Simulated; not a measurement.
# Structure relaxation of Li2Y2Sb

Theory: DFT PBE, scalar-relativistic, plane waves, PAW. Cutoff 420 eV, Γ-centred k mesh, Gaussian smearing, no spin polarisation in the final step.

Li2Y2Sb was placed on the sites of a reported CaMg2As2 cell (P-3m1, No. 164), with Sb in place of Ca, Li in place of Mg, Y in place of As, at a guessed volume.

```xyz
5
Lattice="4.3483 0.0000 0.0000 -2.1742 3.7658 0.0000 0.0000 0.0000 7.1437" Properties=species:S:1:pos:R:3 pbc="T T T"
Li    0.0000    2.5105    4.5305
Li    2.1742    1.2553    2.6132
Y     0.0000    2.5105    1.7909
Y     2.1742    1.2553    5.3528
Sb    0.0000    0.0000    0.0000
```

Steps on the 6×6×4 mesh (5 atoms). 7 of 7 steps are shown, and the free energy counts from the last. Trial steps that were taken back and renewals of the plane-wave basis can be among the rows.

```
step  ΔF (meV/atom) V (Å³/atom) P (GPa) largest force component (eV/Å)
   1          356.7        23.40     6.27                           2.097
   2          170.2        24.65     4.27                           1.243
   3           49.0        26.18     2.93                           0.503
   4           13.8        29.86    -1.47                           0.508
   5            1.0        29.43     0.12                           0.089
   6            0.7        29.38    -0.04                           0.006
   7            0.0        29.38     0.01                           0.006
```

A final relaxation ran on a 12×12×6 mesh. The relaxed crystal, P-3m1 (No. 164):

```cif
data_structure
_symmetry_space_group_name_H-M 'P-3m1'
_symmetry_Int_Tables_number 164
_cell_length_a 4.7705
_cell_length_b 4.7705
_cell_length_c 7.4927
_cell_angle_alpha 90.000
_cell_angle_beta 90.000
_cell_angle_gamma 120.000
_cell_volume 147.67
loop_
_atom_site_label
_atom_site_type_symbol
_atom_site_symmetry_multiplicity
_atom_site_Wyckoff_symbol
_atom_site_fract_x
_atom_site_fract_y
_atom_site_fract_z
_atom_site_occupancy
Li1 Li 2 d 0.33333 0.66667 0.60610 1
Y1 Y 2 d 0.33333 0.66667 0.16951 1
Sb1 Sb 1 a 0.00000 0.00000 0.00000 1
```

```yaml
Volume_per_atom: 29.53 Å³
Density: 3.52 g/cm³
Energy_over_the_elements: -0.14 eV/atom
Gap_on_the_12×12×6_mesh: 0 eV (a metal)
```

Energies over the elements count from the elements' standard structures at the same level, with no empirical corrections.

The final run used a 12×12×6 mesh on its 5-atom cell and 0.10 eV smearing. For metals, differences of a few meV/atom aren't resolved. Spin–orbit coupling is left out.

A structure relaxed within its symmetry needn't be a true minimum.

Cost: 3 runs of about 2.3 core-minutes in all, on Oxide Virtual Turin-like Processor (Zen 5) (shared hosts).